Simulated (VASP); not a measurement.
## Te2Pb: single point with r2SCAN

The system is Te2Pb.

```
CELL_PARAMETERS angstrom
2.16819 1.25180 6.10155
-2.16819 1.25180 6.10155
0.00000 -2.50361 6.10155
ATOMIC_POSITIONS crystal
Pb 0.99875 0.99875 0.99875
Te 0.44080 0.44080 0.44080
Te 0.22712 0.22712 0.22712
```

The cell was built by a generator and needn't be a form met in nature.

| Item | Value |
| --- | --- |
| Program | VASP 6.6.1 |
| Task | single point |
| Functional | r2SCAN |
| Potentials or basis | VASP PAW PBE potentials, release 64 (Pb_d, Te) |
| Cutoff | 520 eV |
| k mesh | 6 × 6 × 6 |
| Occupations | fermi-dirac, width 0.02 eV |
| Spin | no spin polarisation |
| Dipole correction | no |
| Further INCAR settings | ALGO = Normal; EDIFF = 1e-06; NBANDS = 20 |

* Pressure: 0.9 GPa
* Band gap on the k mesh: none (metal or under the smearing width)

Forces in eV/Å, atoms in the order of the input:
```
Pb   0.000  0.000  0.001
Te   0.000  0.000  0.001
Te   0.000  0.000 -0.002
```

Stress tensor (GPa, compression positive):
```
0.96 0.00 0.00
0.00 0.96 0.00
0.00 0.00 0.85
```

Levels at points of the mesh, in eV from the Fermi level:
| k point | band 11 | band 12 | band 13 | band 14 | band 15 | band 16 |
| --- | --- | --- | --- | --- | --- | --- |
| (0.00, 0.00, 0.00) | -1.35 | -0.73 | -0.73 | -0.52 | 3.13 | 3.13 |
| (0.50, 0.00, 0.00) | -2.30 | -2.29 | -1.68 | 0.41 | 1.84 | 4.31 |
| (0.50, 0.50, 0.00) | -2.72 | -1.98 | 0.12 | 0.71 | 2.74 | 2.91 |
| (0.50, 0.50, 0.50) | -1.81 | 0.08 | 0.08 | 0.95 | 2.72 | 2.72 |

Run time: 4.8 min on 1 thread of Intel(R) Xeon(R) Platinum 8488C (Sapphire Rapids) (shared host), peak memory 0.4 GiB.

Caveat: the PAW data sets were made with another functional, which shifts forces and pressure a little. The run has no spin-orbit coupling, so splittings on Pb, Te are missing.
